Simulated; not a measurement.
Theory: DFT PBE, scalar-relativistic, plane waves, PAW. All cells share a 420 eV cutoff and Γ-centred k meshes spaced at most about 0.3 Å⁻¹ (about 0.25 or finer for metals, 2π included). No spin polarisation.

Each guess is relaxed in cell and atoms at zero pressure, on a coarse mesh first where it starts far from rest and then on a converged one. The steps can't lower the symmetry of the start, but it can rise. Energies are static (0 K, no zero-point motion).

Two unrelaxed guesses for HfB3N:

Guess 1.

Space group R32:H (No. 155). a = 4.863 Å, b = 4.863 Å, c = 8.334 Å, α = 90.00°, β = 90.00°, γ = 120.00°
```tsv
atom	site	symmetry	x	y	z
Hf	3a	32	0.0000	0.0000	0.0000
B	9e	.2	0.3333	0.9181	0.1667
N	3b	32	0.3333	0.6667	0.1667
```

Guess 2.

Space group P6/mmm (No. 191). a = 4.270 Å, b = 4.270 Å, c = 3.990 Å, α = 90.00°, β = 90.00°, γ = 120.00°
```json
{"atom": "Hf", "site": "1b", "symmetry": "6/mmm", "x": "0.0000", "y": "0.0000", "z": "0.5000"}
{"atom": "B", "site": "3f", "symmetry": "mmm", "x": "0.5000", "y": "0.0000", "z": "0.0000"}
{"atom": "N", "site": "1a", "symmetry": "6/mmm", "x": "0.0000", "y": "0.0000", "z": "0.0000"}
```

Question: Where do they end, and which end is lower?

Answer: Guess 1 ends lower, by 1.20 eV/atom. Guess 1: R32 at 11.4 Å³/atom → R32 at 10.0 Å³/atom; Guess 2: P6/mmm at 12.6 Å³/atom → P6/mmm at 10.1 Å³/atom. Counting B or N atoms around Hf (for each partner element, those within 1.25 times its shortest distance or 1.15 times the sum of covalent radii, where it is the nearest in units of that sum or under 1.3; a plus sign parts groups by distance over the sum of covalent radii), the end of guess 1 has Hf 14 and the end of guess 2 has Hf 2+12. The end of guess 1 holds B–B chains (shortest 1.77 Å); the end of guess 2 holds B–B nets (shortest 1.85 Å). End of guess 1. Conventional cell: a = 6.288 Å, c = 4.394 Å. Hf is surrounded by 2 N at 2.20 Å and 12 B at 2.54–2.68 Å; B has 1 N at 1.53 Å, 2 B at 1.77 Å, 4 Hf at 2.54–2.68 Å and 2 B at 2.64 Å; N is surrounded by 3 B at 1.53 Å and 2 Hf at 2.20 Å. End of guess 2. Conventional cell: a = 3.706 Å, c = 4.254 Å. Around Hf lie 2 N at 2.13 Å and 12 B at 2.82 Å; B is surrounded by 4 B at 1.85 Å, 2 N at 1.85 Å and 4 Hf at 2.82 Å; N is surrounded by 6 B at 1.85 Å and 2 Hf at 2.13 Å.

Ends held by symmetry can be saddle points. Neither end is the lowest form computed: that has space group C2/m (No. 12) and lies 153 meV/atom below the better end. These runs have no spin–orbit coupling, which can matter for Hf. Some structure types and database cells were kept out of the candidates from the start, so a known form may be missing.
